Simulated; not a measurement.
A free-standing puckered monolayer of PSb, relaxed with r2SCAN. In-plane lattice: a = 4.733 Å, b = 3.802 Å, γ = 90.0°; thickness between the outer nuclei 2.75 Å. P has 1 P at 2.19 Å and 2 Sb at 2.57 Å; Sb has 2 P at 2.57 Å and 1 Sb at 2.90 Å.

```yaml
crystal:
  lattice:
    - [4.73298, 0.00000, 0.00000]
    - [0.00000, 3.80161, 0.00000]
    - [0.00000, 0.00000, 29.43622]
  atoms:
    - { symbol: P, position: [0.04177, 0.00000, 0.35938] }
    - { symbol: Sb, position: [0.40273, 0.50000, 0.36950] }
    - { symbol: Sb, position: [0.59727, 0.50000, 0.27596] }
    - { symbol: P, position: [0.95823, 0.00000, 0.28608] }
```
Two periodic directions, a and b.

3 runs of a PAW code on this cell differ in the functional (and in the settings that go with it). Levels are in eV from each run's valence top; v1 is the last filled band, c1 the first empty one.

Run A, mean stress -0.5 N/m (compression positive):
```
point     v5     v3     v1    c1    c2    c3
    Γ  -4.55  -1.99  -0.63  1.63  2.77  3.59
    X  -3.01  -1.80  -0.34  1.95  2.94  3.84
    S  -5.18  -4.13  -1.41  3.12  3.39  5.31
    Y  -3.51  -2.30  -1.79  1.96  2.13  2.49
```

Run B, mean stress +1.3 N/m (compression positive):
```
point     v5     v3     v1    c1    c2    c3
    Γ  -5.72  -2.52  -0.83  5.50  6.63  6.73
    X  -3.67  -2.19  -0.25  6.34  7.40  8.00
    S  -6.22  -4.94  -1.74  7.36  7.86  9.96
    Y  -4.43  -2.65  -2.24  6.23  6.23  6.94
```

Run C, mean stress -0.2 N/m (compression positive):
```
point     v5     v3     v1    c1    c2    c3
    Γ  -4.31  -1.84  -0.53  1.10  2.29  3.03
    X  -2.90  -1.71  -0.30  1.50  2.49  3.24
    S  -4.94  -3.96  -1.34  2.58  2.85  4.69
    Y  -3.39  -2.20  -1.65  1.51  1.70  2.02
```

Task: Match the runs to r2SCANh, PBE0, Hartree-Fock.

Result: A is PBE0, B is Hartree-Fock, C is r2SCANh. In order of the gap: r2SCANh 1.10, PBE0 1.63, Hartree-Fock 5.50 eV.

Values at 0 K without nuclear motion; spin polarisation is off, and the phase may be a hypothetical one.

Spin-orbit coupling is left out, which matters wherever the heavy atoms make up the band edges.

The program warns that its thresholds are loose for a hybrid's stress.

The meshes of the hybrids are coarse, so their gaps aren't converged to the digits shown.

Time and hardware: 6 timed runs behind this (inputs of 4 atoms) took 9.6 to 43 s of wall time each (median 36 s), on 2 threads of AMD EPYC 7R13 (Zen 3), plus one NVIDIA H100 GPU for 5 of the runs. For example: PBE band structure, 9.6 s on 2 threads; r2SCAN relaxation, 32 s on one NVIDIA H100 GPU, with 2 threads; PBE0 single point, 34 s on one NVIDIA H100 GPU, with 2 threads; PBE relaxation, 38 s on one NVIDIA H100 GPU, with 2 threads; r2SCANh single point, 42 s on one NVIDIA H100 GPU, with 2 threads. This isn't a like-for-like benchmark. The hosts were shared, so the times are rough. The program was a development build.
